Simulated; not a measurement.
Two states of MnBr2

```yaml
crystal:
  lattice:
    - [3.66891, 0.00000, 0.00000]
    - [-0.01886, -6.11338, 0.00000]
    - [0.00000, 0.00000, 19.25448]
  atoms:
    - { symbol: Mn, position: [0.32862, 0.92378, 0.55854] }
    - { symbol: Br, position: [0.85210, 0.24842, 0.49940] }
    - { symbol: Br, position: [0.33748, 0.77667, 0.44146] }
```

Method: r2SCAN, dipole correction along c with an applied field of 0.157 V/Å; PAW, plane waves to 500 eV, 5×3×1 (shifted by 0.5, 0.5, 0 steps) mesh, fermi-dirac occupations (width 0.1 eV), atoms fixed.

State A: no moments (no spin polarisation). State B: Mn1 up (collinear spin).

Task: Which state is lower, and how do they differ?

Result: State B is lower by 1407.0 meV an atom at zero smearing; in free energy at this smearing B lies -1388.0 meV an atom from A.

```csv
state,free energy (meV/atom),largest moment in a small sphere (μB),net moment (μB/cell),gap on mesh (eV),pressure (GPa),largest force (eV/Å)
A,1388.0,0.00,0.00,metal,-1.6,4.04
B,0.0,4.34,5.02,0.04 (under the smearing),-0.7,2.93
```

Origin: a slab in vacuum, so it need not be a known compound. Caveats: the exchange-correlation potential is rough where the density is thin; semilocal functionals often miss the gap of such magnets; the k mesh is coarse if the cell is a metal; atoms or cell far from equilibrium; stress is the mean over slab and vacuum; odd electron count without spin polarisation, so a magnetic state may lie lower.

Time and hardware: of two timed runs behind this (inputs of 3 atoms), the shorter needed 88 s of wall time and the longer 2.8 min, on one thread (processor not recorded). The program was a development build.
